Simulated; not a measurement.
What does the program print for the nuclei with this input?

The cell is a Materials Project structure (computed, not necessarily an observed phase), its atoms then relaxed with PBE in this cell.

```yaml
crystal:
  lattice:
    - [4.967541, 0.0, 0.0]
    - [0.0, 8.709462, 0.0]
    - [-1.300641, 0.0, 12.128895]
  atoms:
    - { symbol: Fe, position: [0.9556966151, 0.0615513804, 0.6227094228], spin: 5.0 }
    - { symbol: Fe, position: [0.0443033849, 0.5615513804, 0.3772905772], spin: 5.0 }
    - { symbol: Fe, position: [0.0443033849, 0.9384486196, 0.3772905772], spin: 5.0 }
    - { symbol: Fe, position: [0.9556966151, 0.4384486196, 0.6227094228], spin: 5.0 }
    - { symbol: Cu, position: [0.9603973362, 0.9976691263, 0.8750126747], spin: 1.0 }
    - { symbol: Cu, position: [0.0396026638, 0.4976691263, 0.1249873253], spin: 1.0 }
    - { symbol: Cu, position: [0.0396026638, 0.0023308737, 0.1249873253], spin: 1.0 }
    - { symbol: Cu, position: [0.9603973362, 0.5023308737, 0.8750126747], spin: 1.0 }
    - { symbol: Ge, position: [0.60658392, 0.75, 0.5079854076] }
    - { symbol: Ge, position: [0.39341608, 0.25, 0.4920145924] }
    - { symbol: Ge, position: [0.3955104498, 0.75, 0.994329217] }
    - { symbol: Ge, position: [0.6044895502, 0.25, 0.005670783] }
    - { symbol: Ge, position: [0.3284222239, 0.75, 0.7447563282] }
    - { symbol: Ge, position: [0.6715777761, 0.25, 0.2552436718] }
    - { symbol: Ge, position: [0.4802864408, 0.75, 0.2406224646] }
    - { symbol: Ge, position: [0.5197135592, 0.25, 0.7593775354] }
    - { symbol: O, position: [0.7983993143, 0.4197143057, 0.0027378058] }
    - { symbol: O, position: [0.2016006857, 0.9197143057, 0.9972621942] }
    - { symbol: O, position: [0.2016006857, 0.5802856943, 0.9972621942] }
    - { symbol: O, position: [0.7983993143, 0.0802856943, 0.0027378058] }
    - { symbol: O, position: [0.2760149481, 0.75, 0.4339176226] }
    - { symbol: O, position: [0.7239850519, 0.25, 0.5660823774] }
    - { symbol: O, position: [0.8725291821, 0.4209066286, 0.2589593289] }
    - { symbol: O, position: [0.1274708179, 0.9209066286, 0.7410406711] }
    - { symbol: O, position: [0.1274708179, 0.5790933714, 0.7410406711] }
    - { symbol: O, position: [0.8725291821, 0.0790933714, 0.2589593289] }
    - { symbol: O, position: [0.208137729, 0.4258664534, 0.4956341144] }
    - { symbol: O, position: [0.791862271, 0.9258664534, 0.5043658856] }
    - { symbol: O, position: [0.791862271, 0.5741335466, 0.5043658856] }
    - { symbol: O, position: [0.208137729, 0.0741335466, 0.4956341144] }
    - { symbol: O, position: [0.5538080778, 0.75, 0.8709398305] }
    - { symbol: O, position: [0.4461919222, 0.25, 0.1290601695] }
    - { symbol: O, position: [0.2245092587, 0.25, 0.6635693223] }
    - { symbol: O, position: [0.7754907413, 0.75, 0.3364306777] }
    - { symbol: O, position: [0.4354906394, 0.25, 0.3492565181] }
    - { symbol: O, position: [0.5645093606, 0.75, 0.6507434819] }
    - { symbol: O, position: [0.3662541888, 0.25, 0.8866024064] }
    - { symbol: O, position: [0.6337458112, 0.75, 0.1133975936] }
    - { symbol: O, position: [0.7292049728, 0.0845948048, 0.7526812128] }
    - { symbol: O, position: [0.2707950272, 0.5845948048, 0.2473187872] }
    - { symbol: O, position: [0.2707950272, 0.9154051952, 0.2473187872] }
    - { symbol: O, position: [0.7292049728, 0.4154051952, 0.7526812128] }
magnetization:
  spin_polarized: true
kpoints:
  mp_grid: { grid: [7, 4, 3] }
scf:
  occupations: { method: fermi_dirac, width: 0.05 }
hamiltonian:
  xc: lda
  pseudopotentials: { kind: paw }
output:
  forces: true
  stress: true
  populations: true
  efg:
    quadrupole_moments_barn: { Fe: 0.16, Cu: -0.22, Ge: -0.196, O: -0.02558 }
    contact_densities: true
  write_density: true
  write_potential: true
  elf: true
  volumetric_format: npy
```

The quadrupole moment typed for Fe is that of the 14.4 keV Mössbauer state of ⁵⁷Fe; the ground state has I = 1/2 and no quadrupole moment.

```sh
dft run input.yaml --threads 4 --pin off --max-ram 10240MiB --backend cpu --events-out ev --progress --plain --runs-dir out
```

Of the output, the block on the nuclei alone is shown; the set-up, the SCF iterations, energies, forces and stress are cut. One atom of each set with nearly equal values is shown.

```
--- PAW observables at the nuclei: V_zz in 10²¹ V/m², potentials from the cell's mean, atoms counted from 1 ---
  atom   1  Fe V_zz =    -2.622107   η = 0.7791   by run symmetry: allowed   C_q = -10.1444 MHz
            electrostatic potential = -3200.234799 V   contact ρ = 99991.732973 e/Å³   contact ρ_s (e/Å³): all electrons -3.703452, valence +6.366453
  atom   5  Cu V_zz =    -9.636085   η = 0.1977   by run symmetry: allowed   C_q = +51.2599 MHz
            electrostatic potential = -3752.999544 V   contact ρ = 146766.733671 e/Å³   contact ρ_s (e/Å³): all electrons +1.327832, valence -0.396968
  atom   9  Ge V_zz =    +4.705665   η = 0.1076   by run symmetry: allowed   C_q = -22.3014 MHz
            electrostatic potential = -4319.461703 V   contact ρ = 209169.712840 e/Å³   contact ρ_s (e/Å³): all electrons +1.737512, valence +1.691369
  atom  11  Ge V_zz =    +3.215609   η = 0.4513   by run symmetry: allowed   C_q = -15.2396 MHz
            electrostatic potential = -4319.582156 V   contact ρ = 209172.524941 e/Å³   contact ρ_s (e/Å³): all electrons -0.360406, valence -0.352192
  atom  13  Ge V_zz =    +3.726080   η = 0.3277   by run symmetry: allowed   C_q = -17.6589 MHz
            electrostatic potential = -4319.434304 V   contact ρ = 209171.353774 e/Å³   contact ρ_s (e/Å³): all electrons +0.932663, valence +0.906386
  atom  15  Ge V_zz =    +4.518431   η = 0.5990   by run symmetry: allowed   C_q = -21.4140 MHz
            electrostatic potential = -4319.451703 V   contact ρ = 209174.017255 e/Å³   contact ρ_s (e/Å³): all electrons +0.293945, valence +0.287532
  atom  17  O  V_zz =   -10.123429   η = 0.5924   by run symmetry: allowed   C_q = +6.2616 MHz
            electrostatic potential = -621.430318 V   contact ρ = 2125.182167 e/Å³   contact ρ_s (e/Å³): all electrons -1.062865, valence -1.285457
  atom  21  O  V_zz =    +8.984781   η = 0.7222   by run symmetry: allowed   C_q = -5.5573 MHz
            electrostatic potential = -621.418799 V   contact ρ = 2125.393223 e/Å³   contact ρ_s (e/Å³): all electrons +1.370963, valence +1.663205
  atom  23  O  V_zz =    -9.751256   η = 0.7045   by run symmetry: allowed   C_q = +6.0314 MHz
            electrostatic potential = -621.303350 V   contact ρ = 2125.867334 e/Å³   contact ρ_s (e/Å³): all electrons +0.411832, valence +0.510155
  atom  27  O  V_zz =    +8.231611   η = 0.3794   by run symmetry: allowed   C_q = -5.0914 MHz
            electrostatic potential = -621.545599 V   contact ρ = 2125.548370 e/Å³   contact ρ_s (e/Å³): all electrons +1.333450, valence +1.747398
  atom  31  O  V_zz =   -10.754905   η = 0.8224   by run symmetry: allowed   C_q = +6.6521 MHz
            electrostatic potential = -621.268676 V   contact ρ = 2125.976767 e/Å³   contact ρ_s (e/Å³): all electrons +0.052570, valence +0.049217
  atom  33  O  V_zz =    +8.685302   η = 0.3362   by run symmetry: allowed   C_q = -5.3720 MHz
            electrostatic potential = -621.361775 V   contact ρ = 2125.693394 e/Å³   contact ρ_s (e/Å³): all electrons +1.333158, valence +1.592111
  atom  35  O  V_zz =   +12.973345   η = 0.4097   by run symmetry: allowed   C_q = -8.0243 MHz
            electrostatic potential = -621.777532 V   contact ρ = 2124.055411 e/Å³   contact ρ_s (e/Å³): all electrons +0.042182, valence +0.049139
  atom  37  O  V_zz =   -10.490602   η = 0.8188   by run symmetry: allowed   C_q = +6.4887 MHz
            electrostatic potential = -621.295241 V   contact ρ = 2126.088802 e/Å³   contact ρ_s (e/Å³): all electrons +0.063969, valence +0.055775
  atom  39  O  V_zz =    -8.416041   η = 0.7998   by run symmetry: allowed   C_q = +5.2055 MHz
            electrostatic potential = -621.408600 V   contact ρ = 2126.060103 e/Å³   contact ρ_s (e/Å³): all electrons +0.245946, valence +0.339976
```

The run took 4.9 min of wall time (19 min of CPU time) and 6.9 GiB at its peak, on 4 threads of Intel Xeon 6975P-C (Granite Rapids) (x86_64; 32 cores open to the job, memory cap 10.0 GiB, no GPU), a shared host with a load of 0.5 a core.

At this cell the LDA pressure is -10 GPa, so with LDA the cell would shrink if it were relaxed. The largest force is 0.6 eV/Å, so the atoms aren't at the calculated equilibrium and relaxing them would move these values. The moments were started parallel, and the run ended with some of them reversed. Runs of this kind can end above the lowest electronic state. With a gap of 0.16 eV under a smearing of 0.05 eV the band edges are partly filled, so small gradients can hang on the smearing and the k-mesh. The magnetic order is the one that the run reached from its start moments, not necessarily the measured one; the program found signs of a lower order.
